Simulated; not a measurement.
# Which arrangement of a defect in 4H-SiC is lowest?

Calculated with an electronic-structure code (density functional theory, PAW, plane waves); no spin–orbit coupling unless a column names it. Supercell Si128C127, charge +2, a = 12.312 Å, b = 10.663 Å, c = 20.152 Å, α = 90.00°, β = 90.00°, γ = 90.00°, the single k point (¼, ¼, ¼) without its symmetry partners. All starts hold the same atoms, so total energies compare directly. Each was relaxed with PBEsol in a fixed cell.

Starts (places in fractions of the cell):
- start 1: a C vacancy at (0.500, 0.333, 0.469) (h site)
- start 2: a C vacancy at (0.500, 0.500, 0.594) (k site)

Question: Which start is likely to end lowest, and by about how much?

Answer: PBEsol: start 2, by 0.05 eV over the next.

| start | PBEsol energy above the lowest (eV) | moment (μB; PBEsol) | nearest atoms at the end (Å) |
| --- | --- | --- | --- |
| start 1 | 0.05 | 0.0 | Si 1.98, Si 1.99, Si 1.99, Si 2.02 |
| start 2 | 0.00 | 0.0‡ | Si 1.98, Si 1.99, Si 1.99, Si 2.07 |

The two lowest structures lie within 0.05 eV by PBEsol, inside the errors of such a cell.

Nearest atoms count from the first placed atom, else from the first vacant site. Each end is a point of small forces, not tested as a minimum, and a lower structure may exist that no start reached.

‡ the moment ended far from its start, and no run at another spin was made to compare.

Cost: 3 timed runs behind this (inputs of 255 atoms) took 36 s to 2.5 min of wall time each, on one NVIDIA GB300 GPU, with 8 to 32 threads of Arm Neoverse V2. Launch command of the longest: `dft run in.yaml --threads 32 --pin off --max-ram 171000MiB --runs-dir r --events-out ev --progress --plain --backend cuda --devices 0,`. The hosts were shared with other jobs. The program was a development build.
